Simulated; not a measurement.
A crystal relaxed with r2SCAN in a plane-wave code has space group Pmm2 (No. 25) and a = 4.181 Å, b = 8.432 Å, c = 5.994 Å.

| atom | site | x | y | z |
| --- | --- | --- | --- | --- |
| B | 1a | 0.0000 | 0.0000 | 0.9914 |
| Sb | 1c | 0.5000 | 0.0000 | 0.1994 |
| Xx | 2h | 0.5000 | 0.2326 | 0.4987 |
| Sb | 2g | 0.0000 | 0.2245 | 0.7689 |
| Xx | 1b | 0.0000 | 0.5000 | 0.0030 |
| Sb | 1d | 0.5000 | 0.5000 | 0.2710 |

The r2SCAN gap is indirect, 0.48 eV (Γ to Z), below the direct gap of 0.61 eV at Γ. HSE06 gives an indirect gap of 0.86 eV, from Γ to Z; the least direct gap is 1.01 eV at Γ. Meshes: r2SCAN 6×4×4, HSE06 4×2×4.

**Question.** Which element is Xx?
A. Ga
B. In
C. Tl
D. Al

**Answer.** D. Xx is Al: an ordered 8-atom cell of Al3BSb4 on the zincblende lattice (Pmm2). B is surrounded by 4 Sb at 2.32–2.43 Å; Sb is surrounded by 2 B at 2.43 Å and 2 Al at 2.66 Å; Al is surrounded by 4 Sb at 2.64–2.66 Å; Sb is surrounded by 1 B at 2.32 Å and 3 Al at 2.65–2.71 Å; Al is surrounded by 4 Sb at 2.64–2.71 Å; Sb is surrounded by 4 Al at 2.64 Å.

All values are calculated for a non-magnetic cell, which may be hypothetical.

No spin-orbit coupling is included; it can move band edges with weight on the heavy atoms by tenths of an eV.

The meshes of the hybrids are coarse, so their gaps aren't converged to the digits shown.

Cost: 6 timed runs behind this (inputs of 8 atoms) took 6.5 to 73 s of wall time each (median 26 s), on 4 threads of AMD EPYC 9R45 (Zen 5). Of these: r2SCAN single point, 6.5 s; r2SCAN relaxation, 32 s; HSE06 single point, 73 s. This isn't a like-for-like benchmark. The hosts were shared, and the program was a development build.
